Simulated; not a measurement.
**B₂Pd₃Pt: competing structures**

Theory: DFT PBE, scalar-relativistic, plane waves, PAW. All cells share a 420 eV cutoff and Γ-centred k meshes spaced at most about 0.3 Å⁻¹ (about 0.25 or finer for metals, 2π included). No spin polarisation.

Energies over the elements count from the elements' standard structures at the same level, with no fitted energy shifts.

Temperature and zero-point effects are left out. The comparison covers the computed candidates alone. Spin–orbit coupling, which can matter for Pt, is left out.

Invented guesses were relaxed alike, and ends that match in structure were merged. ΔE counts from the first row. Coordination counts B atoms around Pd and Pt (those within 1.25 times the shortest such distance or 1.15 times the sum of covalent radii, 1.27 where that leaves under three; a slash parts the counts of unlike sites). The ends were matched against large subsets of the Crystallography Open Database and the Materials Project, so a missing match doesn't prove that a structure is unreported.

```json
{"#": "1", "reached from": "a cell proposed by chemical analogy", "type and space group": "Pm (No. 6)", "atoms": "6", "Å³/atom": "13.0", "coordination": "Pd 3, Pt 3", "ΔE (meV/atom)": "0", "gap on mesh (eV)": "0.00", "in databases": "no match"}
{"#": "2", "reached from": "Hf2CuSb3 type (P-4m2)", "type and space group": "P-4m2 (No. 115)", "atoms": "6", "Å³/atom": "13.0", "coordination": "Pd 1/4, Pt 4", "ΔE (meV/atom)": "133", "gap on mesh (eV)": "0.00", "in databases": "no match"}
{"#": "3", "reached from": "a cell proposed by chemical analogy", "type and space group": "Fmm2 (No. 42)", "atoms": "6", "Å³/atom": "12.1", "coordination": "Pd 4, Pt 4", "ΔE (meV/atom)": "211", "gap on mesh (eV)": "0.00", "in databases": "no match"}
```

The lowest: Space group Pm (No. 6), monoclinic, a = 4.739 Å, b = 3.187 Å, c = 5.179 Å, β = 91.0°. B on its first site has 1 Pt at 2.12 Å and 5 Pd at 2.14 Å; around B on its second site lie 2 Pt at 2.09 Å and 4 Pd at 2.16–2.18 Å; Pd on its first site has 3 B at 2.14–2.16 Å, 8 Pd at 2.85–3.19 Å and 4 Pt at 3.04 Å; Pd on its second site has 3 B at 2.14–2.18 Å, 8 Pd at 2.85–3.19 Å and 4 Pt at 3.01–3.03 Å; around Pt lie 3 B at 2.09–2.12 Å, 10 Pd at 2.82–3.04 Å and 2 Pt at 3.19 Å; 1 more site not described. Its energy over the elements is −0.29 eV/atom. A negative formation energy is needed for stability but isn't enough: competing phases decide. An observed structure of this formula, if there is one, may be missing.

Space group Pm (No. 6). a = 4.739 Å, b = 3.187 Å, c = 5.179 Å, α = 90.00°, β = 90.97°, γ = 90.00°
```json
{"atom": "B", "site": "1a", "symmetry": "m", "x": "0.0029", "y": "0.0000", "z": "0.0035"}
{"atom": "B", "site": "1b", "symmetry": "m", "x": "0.4928", "y": "0.5000", "z": "0.4960"}
{"atom": "Pd", "site": "1b", "symmetry": "m", "x": "0.2436", "y": "0.5000", "z": "0.8425"}
{"atom": "Pd", "site": "1b", "symmetry": "m", "x": "0.7561", "y": "0.5000", "z": "0.1556"}
{"atom": "Pd", "site": "1a", "symmetry": "m", "x": "0.7478", "y": "0.0000", "z": "0.6589"}
{"atom": "Pt", "site": "1a", "symmetry": "m", "x": "0.2568", "y": "0.0000", "z": "0.3436"}
```

The second: Space group P-4m2 (No. 115), tetragonal, a = 3.827 Å, c = 5.332 Å. B has 1 Pd at 2.01 Å, 2 Pd at 2.20 Å and 2 Pt at 2.20 Å; Pd on a site of symmetry -4m2 is surrounded by 4 B at 2.20 Å, 4 Pt at 2.71 Å and 4 Pd at 2.94 Å; Pd on a site of symmetry 2mm is surrounded by 1 B at 2.01 Å, 6 Pd at 2.84–2.94 Å, 4 B at 2.94 Å and 2 Pt at 2.94 Å; Pt is surrounded by 4 B at 2.20 Å, 4 Pd at 2.71 Å and 4 Pd at 2.94 Å. Counting B atoms around Pd and Pt, the first has Pd 3, Pt 3 and the second has Pd 1/4, Pt 4. Cells relaxed within their symmetry can be saddle points.

```cif
data_structure
_symmetry_space_group_name_H-M 'P 1'
_symmetry_Int_Tables_number 1
_cell_length_a 3.8265
_cell_length_b 3.8265
_cell_length_c 5.3317
_cell_angle_alpha 90.000
_cell_angle_beta 90.000
_cell_angle_gamma 90.000
_cell_volume 78.07
loop_
_atom_site_label
_atom_site_type_symbol
_atom_site_fract_x
_atom_site_fract_y
_atom_site_fract_z
_atom_site_occupancy
B1 B 0.00000 0.50000 0.79551 1
B2 B 0.50000 0.00000 0.20449 1
Pd1 Pd 0.50000 0.50000 0.00000 1
Pd2 Pd 0.00000 0.50000 0.41840 1
Pd3 Pd 0.50000 0.00000 0.58160 1
Pt1 Pt 0.00000 0.00000 0.00000 1
```

Some candidate types were left out of the draw beforehand, so a known form may be missing.
